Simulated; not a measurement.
## Forms of Cd3TePb4: one energy to predict

The calculation used DFT PBE, scalar-relativistic, plane waves, PAW. All cells share a 420 eV cutoff and Γ-centred k meshes spaced at most about 0.3 Å⁻¹ (about 0.25 or finer for metals, 2π included). No spin polarisation.

All energies are static (0 K, no zero-point motion). Rows are sorted by volume; energies count from the lowest form computed. Coordination counts Cd or Pb atoms around Te (for each partner element, those within 1.25 times its shortest distance or 1.15 times the sum of covalent radii, where it is the nearest in units of that sum or under 1.3; the shortest distance is added where it is long for a bond). The table shows 6 of 7 forms computed.

```tsv
row	form	source	atoms	coordination	V (Å³/atom)	gap on mesh (eV)	ΔE (meV/atom)
1	Im-3m	invented	8	Te 8 from 3.4 Å	29.4	0	33
2	Fmm2	invented	8	Te 10	29.6	0	0
3	P6mm	invented	8	Te 8	30.6	0	?
4	Pm-3m	invented	8	Te 6	31.7	0	52
5	P4/mmm	invented	8	Te 6	31.7	0	53
6	P6/mmm	invented	8	Te 6	35.3	0	134
```

The cell of row 3:

```cif
data_structure
_symmetry_space_group_name_H-M 'P6mm'
_symmetry_Int_Tables_number 183
_cell_length_a 6.7248
_cell_length_b 6.7248
_cell_length_c 6.2564
_cell_angle_alpha 90.000
_cell_angle_beta 90.000
_cell_angle_gamma 120.000
_cell_volume 245.03
loop_
_atom_site_label
_atom_site_type_symbol
_atom_site_symmetry_multiplicity
_atom_site_Wyckoff_symbol
_atom_site_fract_x
_atom_site_fract_y
_atom_site_fract_z
_atom_site_occupancy
Cd1 Cd 3 c 0.50000 0.00000 0.54814 1
Te1 Te 1 a 0.00000 0.00000 0.63846 1
Pb1 Pb 3 c 0.50000 0.00000 0.05157 1
Pb2 Pb 1 a 0.00000 0.00000 0.13772 1
```

Problem. How far above the lowest form does the open row lie?

Solution. 53 meV/atom, which puts it level, within the accuracy, with row 4 and level, within the accuracy, with row 5. Counting Cd or Pb atoms around Te, row 3 has Te 8 and the lowest form (row 2) has Te 10.

An observed structure of this formula, if there is one, may be missing.

For metals, differences of a few meV/atom aren't resolved. These runs have no spin–orbit coupling, which can matter for Pb and Te. Cells relaxed within their symmetry can be saddle points. Some types were kept out of the candidates beforehand, so the set may lack a known form.
